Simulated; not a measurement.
**RuN (rocksalt type) under strong compression**

```xyz
2
Lattice="0.0000 2.1525 2.1525 2.1525 0.0000 2.1525 2.1525 2.1525 0.0000" Properties=species:S:1:pos:R:3 pbc="T T T"
Ru    0.0000    0.0000    0.0000
N     2.1525    2.1525    2.1525
```

The cell comes from a relaxation on PAW files under the same functional, begun from a prototype that needn't be the stable phase.

Its volume is scaled at fixed shape and fractional positions.

Computed with an electronic-structure code; functional PBE, scalar-relativistic. Settings: a Γ-centred 17×17×17 k mesh, Fermi–Dirac smearing of 0.08 eV, no spin polarisation. Methods: LAPW: all electrons, basis error target 1 meV/atom; PAW: frozen-core files, cutoff 420 eV; crystal datasets: all electrons, by PAW datasets that the program makes for each cell; norm-conserving: pseudopotentials, cutoff 1240 eV.

Energies are extrapolated to zero smearing and count from the unscaled cell; pressure is positive in compression; gaps take the mesh and a band path. No temperature or zero-point motion is included.

The structure type is held throughout; the real material can change phase at far lower pressure.

```json
{"V/V0": "1.00", "V (Å³/atom)": "9.97", "P LAPW (GPa)": "-0.07", "ΔE LAPW (eV/atom)": "0.000", "P PAW − LAPW (GPa)": "0.07", "ΔE PAW − LAPW (meV/atom)": "0.0"}
{"V/V0": "0.95", "V (Å³/atom)": "9.47", "P LAPW (GPa)": "17.34", "ΔE LAPW (eV/atom)": "0.025", "P PAW − LAPW (GPa)": "0.07", "ΔE PAW − LAPW (meV/atom)": "0.2"}
{"V/V0": "0.85", "V (Å³/atom)": "8.48", "P LAPW (GPa)": "?", "ΔE LAPW (eV/atom)": "?", "P PAW − LAPW (GPa)": "?", "ΔE PAW − LAPW (meV/atom)": "?"}
{"V/V0": "0.75", "V (Å³/atom)": "7.48", "P LAPW (GPa)": "168.3", "ΔE LAPW (eV/atom)": "0.996", "P PAW − LAPW (GPa)": "0.03", "ΔE PAW − LAPW (meV/atom)": "0.9"}
{"V/V0": "0.65", "V (Å³/atom)": "6.48", "P LAPW (GPa)": "347.4", "ΔE LAPW (eV/atom)": "2.540", "P PAW − LAPW (GPa)": "-0.01", "ΔE PAW − LAPW (meV/atom)": "0.9"}
{"V/V0": "0.55", "V (Å³/atom)": "5.49", "P LAPW (GPa)": "695.0", "ΔE LAPW (eV/atom)": "5.656", "P PAW − LAPW (GPa)": "0.39", "ΔE PAW − LAPW (meV/atom)": "1.6"}
{"V/V0": "0.45", "V (Å³/atom)": "4.49", "P LAPW (GPa)": "1424", "ΔE LAPW (eV/atom)": "11.956", "P PAW − LAPW (GPa)": "1.19", "ΔE PAW − LAPW (meV/atom)": "7.5"}
{"V/V0": "0.40", "V (Å³/atom)": "3.99", "P LAPW (GPa)": "2089", "ΔE LAPW (eV/atom)": "17.347", "P PAW − LAPW (GPa)": "-2.22", "ΔE PAW − LAPW (meV/atom)": "7.5"}
```

**Question.** Fit the Vinet equation to the LAPW pressures shown (residuals weighted by 1/(|P| + 0.03·Pmax)), and predict the pressure of the withheld row.

**Answer.** The fit gives V0 = 9.98 Å³/atom, B0 = 288 GPa and B0′ = 5.05. At 8.48 Å³/atom, x = (V/V0)^(1/3) = 0.9471, and P = 3·B0·(1 − x)/x²·exp[1.5·(B0′ − 1)·(1 − x)] = 70.3 GPa. The run itself gave 71.4 GPa (-1.5 % off) and ΔE = 0.282 eV/atom.

**Question.** From the table, what is the rise of the enthalpy H = E + pV up to the last row, and how stiff is the crystal between the last two rows?

**Answer.** ΔH = 17.347 eV + (2089 GPa × 3.99 Å³ + 0.07 GPa × 9.97 Å³) × 0.006242 eV/(GPa·Å³) = 69.37 eV/atom, of which pV makes 75 %. The mean bulk modulus there is −ΔP/Δln V = 5640 GPa.

**Question.** At the smallest volume, how far do crystal datasets and norm-conserving lie from LAPW in pressure?

**Answer.** crystal datasets: +0.03 GPa; norm-conserving: +10.39 GPa, on a LAPW pressure of 2089 GPa.

**Question.** How do the Löwdin populations by LAPW change from the unscaled cell to the last row?

**Answer.** Ru 4s 1.97 → 1.85, Ru 5s 0.43 → 0.39, Ru 4p 5.99 → 5.96, Ru 4d 6.87 → 7.22, N 2s 1.59 → 1.24, N 2p 4.09 → 4.15 electrons an atom. These are projections on the shells that the free atoms fill; 0.06 e a cell lies outside them at the start and 0.22 e at the end.

Run times: 18 timed runs behind this (inputs of 2 atoms) took 2.8 to 40 s of wall time each (median 12 s), on one thread of Arm Neoverse V1. Launch command: `dft run input.yaml --threads 1 --pin off --max-ram 2048MiB --backend cpu --events-out ev --progress --plain --runs-dir out`. The hosts were shared, and the program was a development build.
